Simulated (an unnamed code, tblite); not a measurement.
Sr$_{2}$MgTe$_{3}$: GFN1-xTB, run from Python

These are simulated results from tblite 0.8.0, not measurements. The cell was built from a prototype and was relaxed with r2SCAN in plane waves (unnamed code). It may be hypothetical. All runs are without spin polarisation.

Space group I4/mmm (No. 139), tetragonal; a = 4.626 Å, c = 19.207 Å in the conventional setting, 34.25 Å³ an atom. Mg has 6 Te at 3.02–3.27 Å; Te has 1 Mg at 3.02 Å and 5 Sr at 3.28–3.39 Å; Sr has 6 Te at 3.19–3.39 Å; Te has 2 Sr at 3.19 Å and 4 Mg at 3.27 Å.

tblite solves periodic systems at the zone centre alone, so the script builds a cluster of 2×2×1 conventional cells (48 atoms), which folds in a coarse mesh of k points.

The script, run.py:

```python
import json
from ase import Atoms
from ase.build import make_supercell
from ase.units import Bohr, GPa, Hartree
from tblite.interface import Calculator

atoms = Atoms(['Mg', 'Te', 'Sr', 'Te', 'Sr', 'Te'],
              cell=[[-2.31305191, 2.31305191, 9.60343269], [2.31305191, -2.31305191, 9.60343269], [2.31305191, 2.31305191, -9.60343269]],
              scaled_positions=[[0.0, 0.0, 0.0], [0.842927941, 0.842927941, 0.0], [0.333677143, 0.333677143, 0.0], [0.157072059, 0.157072059, 0.0], [0.666322857, 0.666322857, 0.0], [0.5, 0.5, 0.0]],
              pbc=True)
cluster = make_supercell(atoms, [[0, 2, 2], [2, 0, 2], [1, 1, 0]])
calc = Calculator('GFN1-xTB', cluster.numbers, cluster.positions / Bohr, lattice=cluster.cell[:] / Bohr, periodic=cluster.pbc)
calc.set('temperature', 0.02 / Hartree)
calc.set('max-iter', 150)
res = calc.singlepoint()
levels = res.get('orbital-energies') * Hartree
nv = round(res.get('orbital-occupations').sum() / 2)
cells = len(cluster) // len(atoms)
out = {'energy_per_cell': res.get('energy') * Hartree / cells, 'homo': levels[nv - 1], 'lumo': levels[nv],
       'stress': (-res.get('virial') * Hartree / cluster.get_volume() / GPa).tolist(), 'charges': res.get('charges')[:len(atoms)].tolist(), 'electrons': 2 * nv / cells}
json.dump(out, open('results.json', 'w'))
for key, value in out.items():
    print(key, value)
```

Command: `python run.py`.

Output:

```
------------------------------------------------------------
  cycle        total energy    energy error   density error
------------------------------------------------------------
      1     -101.7150314506  -1.0147867E+02   8.2183825E-01
      2      5927.703808232   6.0294188E+03   2.3626358E+00
      3      4837.058269649  -1.0906455E+03   2.2373392E+00
      4      1373.721083123  -3.4633372E+03   1.1014359E+00
      5      6683.916797985   5.3101957E+03   2.4418677E+00
      6      4807.835316875  -1.8760815E+03   1.9362436E+00
      7      22.45006578297  -4.7853853E+03   5.6222377E-01
      8      91.16062901010   6.8710563E+01   5.5561986E-01
      9      210.1321886604   1.1897156E+02   5.5947227E-01
     10      92.47272387893  -1.1765946E+02   4.5434931E-01
     11     -6.159593147489  -9.8632317E+01   3.3454048E-01
     12     -59.51164876578  -5.3352056E+01   2.4211566E-01
     13     -65.67102113791  -6.1593724E+00   2.2982581E-01
     14     -94.57238360234  -2.8901362E+01   1.3460413E-01
     15     -106.4218941034  -1.1849511E+01   6.1325476E-02
     16     -109.3982014314  -2.9763073E+00   1.1020954E-02
     17     -109.5021178462  -1.0391641E-01   6.1382850E-03
     18     -109.5043969244  -2.2790781E-03   4.3949082E-03
     19     -109.5056947158  -1.2977914E-03   3.3996464E-03
     20     -109.5058880769  -1.9336107E-04   3.4031733E-03
     21     -109.5057007271   1.8734973E-04   3.0101129E-03
     22     -109.5056547199   4.6007195E-05   2.1120669E-03
     23     -109.5059887747  -3.3405479E-04   7.3517072E-04
     24     -109.5056108228   3.7795190E-04   5.2883414E-04
     25     -109.5059874866  -3.7666374E-04   9.6987857E-05
     26     -109.5059795418   7.9447201E-06   9.3626654E-05
     27     -109.5059891888  -9.6469915E-06   4.3477386E-05
     28     -109.5059900654  -8.7658798E-07   2.2320052E-05
     29     -109.5059902218  -1.5639941E-07   2.0117457E-05
     30     -109.5059907125  -4.9065156E-07   4.0736782E-06
------------------------------------------------------------

energy_per_cell -372.47622315723964
homo 26.375714530991353
lumo 27.169603172817748
stress [[-6.687709629791202, 7.702689471268196e-05, -0.00020778584243628842], [7.70268947125191e-05, -6.687709629791881, -0.0002077858424721368], [-0.0002077858424362571, -0.00020778584247212355, -11.445205543646498]]
charges [0.1210431964236719, -0.6381966475636209, 0.8128216928445021, -0.6377433315254513, 0.8125995335849258, -0.47746413203045013]
electrons 24.0
```

The cycle table is in hartree for the whole cluster, and the lines after it are in eV (the energy for one cell). The printed stress is in GPa and positive in compression, and the pressure is its mean diagonal.

GFN1-xTB gives a gap of 0.79 eV. On the same cell, plane-wave PBE (unnamed code, 8×8×8 k points and the special points) gives a gap of 1.44 eV and r2SCAN a gap of 2.08 eV; on shared hosts these took about 34 and 85 core-seconds on the 6-atom cell. Spin-orbit coupling, left out in all these runs, can cut or reorder the gap by tenths of an eV, up to about 1 eV with Pb or Bi. xTB was fitted to molecules, so gaps, charges and pressures of solids can be far off, and the gap also depends on the size of the cluster.

The same script was run on cells scaled at fixed shape and fractional coordinates:

```
volume (Å³/atom)  energy (meV/atom)  pressure (GPa, positive in compression)  gap (eV)
           30.14             -177.5                                    -5.01      1.21
           32.20              -99.0                                    -7.05      0.98
           34.25                0.0                                    -8.27      0.79
           36.31              110.9                                    -8.96      0.63
           38.36              228.5                                    -9.34      0.46
```

The minimum lies beyond the smallest of these volumes.

xTB was fitted mostly to molecules, and a small cluster samples few k points, so gaps, pressures and kinks along a curve can be far from a solid's.

Spin-orbit coupling is left out, which matters wherever the heavy atoms make up the band edges.
